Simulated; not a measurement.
Level of theory: DFT PBE, scalar-relativistic, plane waves, PAW. Cutoff 420 eV, Γ-centred meshes of about 0.25 Å⁻¹ or finer for metals and 0.3 Å⁻¹ for insulators (2π included), Gaussian smearing. No spin polarisation.

Temperature and zero-point effects are left out.

Compare these two cells of Hf7Cl, each relaxed at this level.

A.

```cif
data_structure
_symmetry_space_group_name_H-M 'P-3m1'
_symmetry_Int_Tables_number 164
_cell_length_a 3.2144
_cell_length_b 3.2144
_cell_length_c 19.5426
_cell_angle_alpha 90.000
_cell_angle_beta 90.000
_cell_angle_gamma 120.000
_cell_volume 174.87
loop_
_atom_site_label
_atom_site_type_symbol
_atom_site_symmetry_multiplicity
_atom_site_Wyckoff_symbol
_atom_site_fract_x
_atom_site_fract_y
_atom_site_fract_z
_atom_site_occupancy
Hf1 Hf 2 d 0.33333 0.66667 0.11348 1
Hf2 Hf 2 c 0.00000 0.00000 0.23778 1
Hf3 Hf 2 d 0.33333 0.66667 0.37085 1
Hf4 Hf 1 b 0.00000 0.00000 0.50000 1
Cl1 Cl 1 a 0.00000 0.00000 0.00000 1
```

B.

```cif
data_structure
_symmetry_space_group_name_H-M 'P-6m2'
_symmetry_Int_Tables_number 187
_cell_length_a 3.2161
_cell_length_b 3.2161
_cell_length_c 19.3039
_cell_angle_alpha 90.000
_cell_angle_beta 90.000
_cell_angle_gamma 120.000
_cell_volume 172.92
loop_
_atom_site_label
_atom_site_type_symbol
_atom_site_symmetry_multiplicity
_atom_site_Wyckoff_symbol
_atom_site_fract_x
_atom_site_fract_y
_atom_site_fract_z
_atom_site_occupancy
Hf1 Hf 2 h 0.33333 0.66667 0.89137 1
Hf2 Hf 2 h 0.33333 0.66667 0.63052 1
Hf3 Hf 1 b 0.00000 0.00000 0.50000 1
Hf4 Hf 2 g 0.00000 0.00000 0.23653 1
Cl1 Cl 1 a 0.00000 0.00000 0.00000 1
```

Question: Which is lower in energy, and by how much?

Answer: B is lower, by 30 meV/atom. A has space group P-3m1 (No. 164), 21.9 Å³/atom and no gap on its mesh; B has space group P-6m2 (No. 187), 21.6 Å³/atom and no gap. In A, Hf on a site of symmetry 3m is surrounded by 3 Cl at 2.89 Å and 9 Hf at 3.06–3.21 Å; Hf on a second site of symmetry 3m has 12 Hf at 3.06–3.21 Å; around Cl lie 6 Hf at 2.89 Å and 6 Cl at 3.21 Å; 2 more sites not described. In B, Hf on a site of symmetry 3m has 3 Cl at 2.80 Å and 9 Hf at 3.09–3.22 Å; around Hf on a second site of symmetry 3m lie 12 Hf at 3.13–3.22 Å; Cl has 6 Hf at 2.80 Å and 6 Cl at 3.22 Å; 2 more sites not described. Both come from trial cells of a structure search.

These runs have no spin–orbit coupling, which can matter for Hf. A magnetic state wasn't ruled out in cells without spin, among them P-3m1, P-6m2. With atoms moved at random, A went lower on a coarse mesh, which no converged run confirmed. With atoms moved at random, B came back.

Wall time of the runs, where recorded: PBE cell relaxation (2 runs, 8 atoms), 74 s to 2 min each on one thread; PBE phonon run, 6.3 min on 3 threads. They ran on AMD EPYC 9R45 (Zen 5). Launch command of the longest: `dft run input.yaml --threads 3 --pin off --max-ram 7680MiB --backend cpu --events-out ev --progress --plain --runs-dir out`. The times give a sense of scale, and aren't a controlled comparison. The hosts were shared, so the times are rough. The program was a development build.
